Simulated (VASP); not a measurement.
PrN:

```
Pr N
1.0
     0.00000    2.57500    2.57500
     2.57500    0.00000    2.57500
     2.57500    2.57500    0.00000
Pr N
1 1
Direct
  0.50000 0.50000 0.50000
  0.00000 0.00000 0.00000
```

The cell comes from a database or a generator and needn't be the stable form of this composition.

Base run:

```yaml
Program: VASP 6.6.1
Functional: r2SCAN
Potentials_or_basis: VASP PAW PBE potentials, release 64 (Pr, N)
Cutoff: 520 eV
k_mesh: 6 × 6 × 6
Occupations: gaussian, width 0.05 eV
Spin: collinear spin, ferromagnetic start
Starting_moments: "[2.0, 0.0] μB"
```

Its results: pressure -4.0 GPa; site moments Pr +1.83; N -0.15 μB.

Task: The run is repeated on the same cell with these changes: further incar settings from ALGO = Normal; EDIFF = 1e-07; NBANDS = 20 to ALGO = Normal; EDIFF = 1e-06; fixed moment from none to 2 μB. What comes out?

Result: Pressure -6.9 GPa; site moments Pr +1.82; N -0.15 μB.

Caveats: the magnetic or orbital state may not be the lowest; the PAW data sets were made with another functional, which shifts forces and pressure a little; the total moment is fixed, so each spin has its own Fermi level (some runs).

Time and hardware: of two timed runs behind this (r2SCAN single point; inputs of 2 atoms), the shorter needed 2.1 min of wall time and the longer 2.3 min, on one MPI rank of Intel Xeon 6975P-C (Granite Rapids). Launch command: `mpirun -np 1 vasp_std > vasp.out`. The hosts were shared with other jobs.
